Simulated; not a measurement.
A relaxed cell of FePt₂ is given with its symmetry left out. The cell was found from a structure generator's guess, not taken from experiment.

Method: DFT PBE, scalar-relativistic, plane waves, PAW. Cutoff 420 eV, Γ-centred mesh, Gaussian smearing, collinear spin.

```
Fe Pt
1.0
    -1.37812    1.37812    5.75460
     1.37812   -1.37812    5.75460
     1.37812    1.37812   -5.75460
Fe Pt
1 2
Direct
  0.50000 0.50000 0.00000
  0.84257 0.84257 0.00000
  0.15743 0.15743 0.00000
```

Energies over the elements count from the elements' standard structures at the same level, with no fitted energy shifts.

Problem. Find its symmetry and describe it.

Solution. I4/mmm (No. 139), with Fe and Pt ordered on fcc sites. Conventional cell: a = 2.756 Å, c = 11.509 Å. Around Fe lie 8 Pt at 2.66 Å and 4 Fe at 2.76 Å; around Pt lie 4 Fe at 2.66 Å and 8 Pt at 2.76–2.89 Å.

Problem. What is its formation energy per atom?

Solution. −0.22 eV/atom. Whether it is stable depends on the other phases of the system, which aren't compared here.

Problem. Is it a metal?

Solution. Yes, bands cross the Fermi level on the 24×24×24 mesh.

Problem. Which magnetic moments does it keep?

Solution. 1.21 μB per atom net, the space between the atoms included; by site: Fe 3.1; Pt 0.3 (×2) μB.

The last run used collinear spin, a 24×24×24 mesh for its 3-atom cell and Gaussian smearing of 0.10 eV. Spin–orbit coupling, which can matter for Pt, is left out. Another magnetic order may lie lower. A later test with randomly moved atoms came back to the same energy, though modes that don't fit the test's cell weren't probed.

Wall-clock times with 3 atoms in the input, where recorded: PBE single point, 14 s; PBE cell relaxation (2 runs), 2.1 to 12 min each. They ran on 4 threads of Intel Xeon at 2.5 GHz (Skylake/Cascade Lake). Launch command: `dft run input.yaml --threads 4 --pin off --max-ram 8192MiB --backend cpu --events-out ev --progress --plain --runs-dir out`. The times give a sense of scale, and aren't a controlled comparison. The hosts were shared, so the times are rough. The program was a development build.
